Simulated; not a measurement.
**Notes on ZnNi**

```xyz
2
Lattice="2.9368 -0.0297 -0.0326 -0.0297 2.9836 0.0171 -0.0326 0.0171 3.0515" Properties=species:S:1:pos:R:3 pbc="T T T"
Ni   -0.0574    2.9502    2.7698
Zn    1.4053    1.8379    1.4703
```

Single point with HSE06, collinear spin. Cutoff 420 eV, PAW datasets, 6×6×6 Γ-centred k mesh, gaussian filling (width 0.0205 eV).

Magnetic state (reached from a saved solution, and it need not be the lowest): Ni1 up.

**Question.** Where is the largest force?

**Answer.** The largest is on Ni1 (and as large on other atoms): 2.48 eV/Å, components (0.07, 1.90, 1.59). It makes 139° with the line to a nearest neighbour, Zn2 at 2.22 Å, pointing away from it.

**Question.** What happens at the Fermi level?

**Answer.** It is a metal, with about 0.59 states/eV a cell as the mean within 0.25 eV of the Fermi level.

**Question.** How is the charge shared?

**Answer.** Bader charges in e: Zn +0.28, Ni -0.28. In the mean Zn gives up most and Ni takes most.

**Question.** What do density and ELF say about some of the short contacts?

**Answer.** Ni–Zn at 2.22 Å: least valence density 0.46 e/Å³ and ELF 0.22 there. Both are smooth PAW fields, read partly inside the augmentation spheres.

**Question.** Is the cell too large or too small?

**Answer.** The pressure is -1.4 GPa (compression positive), so with the atoms held at these fractions the cell would first shrink; the forces are large, so a full relaxation may end otherwise. The principal stresses -12.1, 1.3, 6.7 GPa differ, so its shape would change too.

Origin: a strained cell with displaced atoms, so it need not be a known compound. Caveats: the k mesh is coarse if the cell is a metal; atoms or cell far from equilibrium; the exchange threshold is loose for a stress; the SCF threshold is loose for a stress.

Timing: the run behind this (2 atoms in its input) took 4.6 min (wall time) on 2 threads (processor not recorded). The program was a development build.
